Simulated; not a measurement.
Method: DFT PBE, scalar-relativistic, plane waves, PAW. Settings: cutoff 420 eV, Γ-centred meshes spaced at most about 0.3 Å⁻¹, and about 0.25 Å⁻¹ or finer for metals (2π included), Gaussian smearing. No spin polarisation.

These are static total energies at zero pressure.

Two relaxed structures of In2SbAs:

A.

```
CELL_PARAMETERS angstrom
3.80168 0.00000 0.00000
0.00000 4.95368 3.12217
0.00000 -4.95368 3.12217
ATOMIC_POSITIONS crystal
In 0.50000 0.36426 0.72537
In 0.50000 0.72537 0.36426
Sb 0.50000 0.10455 0.10455
As 0.00000 0.77118 0.77118
```

B.

```
CELL_PARAMETERS angstrom
2.26795 1.30940 7.41307
-2.26795 1.30940 7.41307
0.00000 -2.61880 7.41307
ATOMIC_POSITIONS crystal
In 0.99514 0.99514 0.99514
In 0.50460 0.50460 0.50460
Sb 0.37552 0.37552 0.37552
As 0.87474 0.87474 0.87474
```

Question: Which is lower in energy, and by how much?

Answer: B is lower, by 271 meV/atom. A has space group Amm2 (No. 38), 29.4 Å³/atom and no gap on its mesh; B has Sb and As ordered on zinc blende sites, space group R3m (No. 160), 33.0 Å³/atom and no gap. Counting As or Sb atoms around In (for each partner element, those within 1.25 times its shortest distance or 1.15 times the sum of covalent radii, where it is the nearest in units of that sum or under 1.3; a plus sign parts groups by distance over the sum of covalent radii), A has In 4+1 and B has In 4. The lower one is the more open, so pressure narrows the difference. In A, In has 2 As at 2.97 Å, 2 Sb at 3.19–3.28 Å, 3 In at 3.41–3.58 Å, 2 In at 3.80 Å and 1 Sb at 3.93 Å; Sb has 2 As at 2.82 Å and 4 In at 3.19–3.28 Å; around As lie 2 Sb at 2.82 Å and 4 In at 2.97 Å. In B, In on its first site is surrounded by 1 As at 2.68 Å and 3 Sb at 2.82 Å; around Sb lie 4 In at 2.82–2.87 Å; As is surrounded by 4 In at 2.68–2.74 Å; 1 more site not described. Origin: A, invented; B, reached from a Materials Project cell.

Spin–orbit coupling, which can matter for Sb, is left out. The zero gap of R3m may come from the functional, which often closes small gaps. Cells relaxed within their symmetry can be saddle points.
